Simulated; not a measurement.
# LaAs (CsCl type): equation of state

One table from this session's results is given with a row withheld; the runs are named, their logs left out.

Computed with an electronic-structure code (DFT r²SCAN, scalar-relativistic, plane waves, PAW, unless a step's input says otherwise).

1 further run of the same task is left out (it didn't finish).

### Starting point

Symmetry: Pm-3m, No. 221, cubic system. The conventional cell has a = 3.743 Å, b = 3.743 Å, c = 3.743 Å, α = 90.00°, β = 90.00°, γ = 90.00°. La (site symmetry m-3m) is surrounded by 8 As at 3.24 Å. As (site symmetry m-3m) is surrounded by 8 La at 3.24 Å.

As a file:

```cif
data_structure
_symmetry_space_group_name_H-M 'Pm-3m'
_symmetry_Int_Tables_number 221
_cell_length_a 3.7431
_cell_length_b 3.7431
_cell_length_c 3.7431
_cell_angle_alpha 90.000
_cell_angle_beta 90.000
_cell_angle_gamma 90.000
_cell_volume 52.44
loop_
_atom_site_label
_atom_site_type_symbol
_atom_site_symmetry_multiplicity
_atom_site_Wyckoff_symbol
_atom_site_fract_x
_atom_site_fract_y
_atom_site_fract_z
_atom_site_occupancy
La1 La 1 a 0.00000 0.00000 0.00000 1
As1 As 1 b 0.50000 0.50000 0.50000 1
```

This cell comes from an earlier session at r²SCAN: 26.222 Å³/atom at 0.00 GPa, on a 10×10×10 mesh.

Volume factors to run: 0.980, 1.020, 0.960, 1.040, 1.070.

Set-up of the first run:

Input file input.yaml:

```yaml
crystal:
  lattice:
    - [3.7179980905, 0.0, 0.0]
    - [0.0, 3.7179980905, 0.0]
    - [0.0, 0.0, 3.7179980905]
  atoms:
    - { symbol: La, position: [0.0, 0.0, 0.0] }
    - { symbol: As, position: [0.5, 0.5, 0.5] }
basis:
  ecutwfc: 500
  ecutrho_ratio: 4
kpoints:
  mp_grid: { grid: [10, 10, 10] }
hamiltonian:
  xc: r2scan
scf:
  occupations: { method: gaussian, width: 0.05 }
output:
  forces: true
  stress: true
  eigenvalues: true
```

On the command line:

```sh
$ dft run input.yaml --threads 2 --pin off --max-ram 2662MiB --backend cpu --events-out ev --progress --plain --runs-dir out
```

Steps of the session up to this table: Scaling the volume by 0.980; Volume × 1.020; Scaling the volume by 0.960; At 1.040 of the relaxed volume; At 1.070 of the relaxed volume.

One table of the session follows, with a row left open; its other results are not shown here.

It belongs to the step «The fit». 

| volume (Å³/atom) | energy (meV/atom) | pressure (GPa) |
| --- | --- | --- |
| 25.173 | 9.91 | 3.16 |
| 25.698 | 2.37 | 1.50 |
| 26.222 | 0.00 | 0.00 |
| 26.747 | 2.27 | -1.35 |
| 27.271 | ? | ? |
| 28.058 | 25.36 | -4.19 |

Estimate the missing values for volume (Å³/atom) = 27.271.

Worked estimate for «energy (meV/atom)». A straight line through the neighbours (26.747, 2.27) and (28.058, 25.36) gives 2.27 + (25.36 − 2.27) × (27.271 − 26.747) / (28.058 − 26.747) = 11.50; a parabola fitted to 3 rows on both sides gives 8.51.

As computed: energy (meV/atom): 8.71; pressure (GPa): -2.57. In «energy (meV/atom)» the line misses by +2.79 and the parabola by -0.20.

Time and hardware: 6 of the runs behind this (r2SCAN single point; inputs of 2 atoms) needed 4.4 to 17 s of wall time each (median 4.6 s), on 2 threads of Arm Neoverse V1. The hosts were shared with other jobs. The program was a development build.
